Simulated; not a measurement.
Rb3Sr3Pb2: a first pass over candidate cells

Computed with DFT PBE, scalar-relativistic, plane waves, PAW. Each cell gets a short relaxation within its symmetry: 420 eV, a coarse mesh through Γ, smearing of 0.2 eV, at most 16 steps to 0.08 eV/Å and 0.8 GPa. No spin polarisation. Energies are free energies per atom, good to about 0.1 eV/atom between metallic cells, end volumes are rough, and groups of ends are read at 0.1 Å.

The candidates are structure types from databases with the species swapped and random cells on Wyckoff sites, with guessed sizes.

```csv
#,made from,sites,V start (Å³/atom)
1,random sites (P-6m2),"Rb 2i, 1a; Sr 3j; Pb 1b, 1d",36.8
2,random sites (P4mm),"Rb 2c, 1a; Sr 2c, 1b; Pb 2c",37.5
3,Ti3In3Rh2 cell (P-62m),Rb 3g; Sr 3f; Pb 2c,33.9
4,Pr2Tl3In3 cell (Pmmm),"Rb 1e, 1d, 1b; Sr 2t, 1g; Pb 2q",32.8
5,random sites (P-3m1),"Rb 1a, 2d; Sr 3e; Pb 2d",35.7
6,random sites (R-3m),"Rb 6c, 3a; Sr 9e; Pb 6c",35.1
7,Rb3Sb2Au3 cell (R-3m),"Rb 3b, 6c; Sr 9e; Pb 6c",38.2
8,random sites (P6mm),Rb 3c; Sr 3c; Pb 2b,34.5
9,Tb2In3Sn3 cell (Pmmm),"Rb 2t, 1e; Sr 1g, 1b, 1d; Pb 2q",34.0
10,random sites (P-62m),Rb 3g; Sr 3f; Pb 2e,37.3
11,Y2In3Sn3 cell (Pmmm),"Rb 2t, 1g; Sr 1e, 1d, 1b; Pb 2q",34.9
12,Nb2Al3Ga3 cell (P-4m2),"Rb 1d, 1a, 1c; Sr 2g, 1b; Pb 2g",32.6
13,random sites (Pm-3m),"Rb 3c; Sr 3d; Pb 1b, 1a",37.6
14,random sites (P6/mmm),"Rb 3f; Sr 2e, 1b; Pb 2d",42.0
15,random sites (R-3m),"Rb 9d; Sr 6c, 3b; Pb 6c",43.0
16,random sites (R-3m),"Rb 6c, 3a; Sr 9d; Pb 6c",40.1
17,random sites (Pm-3m),"Rb 3d; Sr 3c; Pb 1b, 1a",40.6
18,K3Sb2Au3 cell (R-3m),"Rb 9e; Sr 3b, 6c; Pb 6c",37.5
19,random sites (P6/mmm),"Rb 3f; Sr 2d, 1b; Pb 2e",33.9
20,random sites (P6/mmm),"Rb 3f; Sr 1a, 2e; Pb 2d",39.0
21,Mn3Fe3Ge2 cell (P-6m2),"Rb 3k; Sr 3j; Pb 1b, 1e",30.4
```

Question: Rank the ends, and say which starts fall together.

Answer: The lowest end has space group Pmmm (No. 47) and 46.2 Å³/atom; only candidate 4 reaches it. The lowest start before relaxing, candidate 11, ends close behind. 7 other ends lie within 0.1 eV/atom of it, so the top isn't resolved yet.

```tsv
#	E start (eV/atom)	E end (eV/atom)	end group	V end (Å³/atom)	finished	same end as
4	0.30	0.00	Pmmm	46.2	yes	-
10	0.63	0.00	P-62m	51.0	yes	-
21	0.46	0.01	P-6m2	43.5	yes	-
3	0.50	0.03	P-62m	55.3	yes	-
11	0.21	0.04	Pmmm	45.7	yes	-
9	0.24	0.04	Pmmm	45.5	yes	11
12	0.29	0.05	P-4m2	44.8	yes	-
16	2.90	0.07	R-3m	60.9	yes	-
7	0.84	0.07	R-3m	60.7	yes	16
18	0.86	0.10	R-3m	49.3	yes	-
6	1.05	0.12	R-3m	59.2	yes	-
8	1.32	0.15	P6mm	87.1	yes	-
5	1.31	0.18	P-3m1	78.6	yes	-
19	1.00	0.20	P6/mmm	53.6	yes	-
17	0.39	0.32	Pm-3m	48.6	yes	-
13	0.45	0.33	Pm-3m	47.6	yes	17
15	1.44	0.38	R-3m	57.7	yes	-
2	2.58	0.46	P4mm	69.9	yes	-
1	1.64	0.70	P-6m2	58.8	yes	-
14	1.01	0.70	P6/mmm	70.0	yes	-
20	1.19	0.81	P6/mmm	62.4	yes	-
```

Energies count from the lowest end; groups are read at 0.1 Å. Ends are matched loosely, so a merged end can be a slightly distorted copy, and ends listed apart can be strained forms of one structure.

These runs have no spin–orbit coupling, which can matter for Pb. The runs shown took about 32 CPU minutes on Arm Neoverse V2, a shared host. Some structure types and database cells were kept out of the candidates from the start, so a known form may be missing.
